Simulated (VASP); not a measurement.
# O₂: 2 changes to a working input (hyperfine tensors)

O₂, molecule in box, 2 atoms in the cell. PBE, hyperfine tensors; PAW potentials O (PBE set).

This input works:

INCAR:
```
GGA = PE
PREC = Accurate
ENCUT = 600
EDIFF = 1E-7
LREAL = F
LASPH = T
ALGO = Normal
NELM = 120
LWAVE = F
LCHARG = F
ISMEAR = 0
SIGMA = 0.01
ISPIN = 2
MAGMOM = 1 1
LORBIT = 11
NUPDOWN = 2
LHYPERFINE = T
NGYROMAG = -5.7742
```

KPOINTS:
```
k-points
0
Gamma
  1 1 1
```

POSCAR:
```
O
1.0
   10.0000000000      0.0000000000      0.0000000000
    0.0000000000      8.0000000000      0.0000000000
    0.0000000000      0.0000000000      8.0000000000
O
2
Direct
    0.4383299148      0.5000000000      0.5000000000
    0.5616700852      0.5000000000      0.5000000000
```

Commands:
```
cat potpaw_PBE.64/O/POTCAR > POTCAR
mpirun -np 4 vasp_gam > vasp.out
```

Change A:

```
- ENCUT = 600
+ ENCUT = 150
```

Change B:

```
- EDIFF = 1e-07
+ EDIFF = 0.01
```

How does each of the changed runs end?

## Answer

- A: The run ends normally, but its results are wrong: isotropic part with core off by up to 278 % of the largest value; largest dipolar value off by up to 48 % of the largest value. Cutoff far too low.
- B: The run ends normally, but its results are wrong: isotropic part with core off by up to 276 % of the largest value; largest dipolar value off by up to 2.2 % of the largest value. Threshold far too loose.

The working inputs serve as the yardstick here. Their own meshes and cutoffs needn't be converged.

Cost: 4 timed runs behind this (inputs of 2 atoms) needed 8.7 s to 8.6 min of wall time each, on 4 MPI ranks of Intel Xeon 6975P-C (Granite Rapids). Of these: PBE relaxation, 8.6 min. The hosts were shared with other jobs.
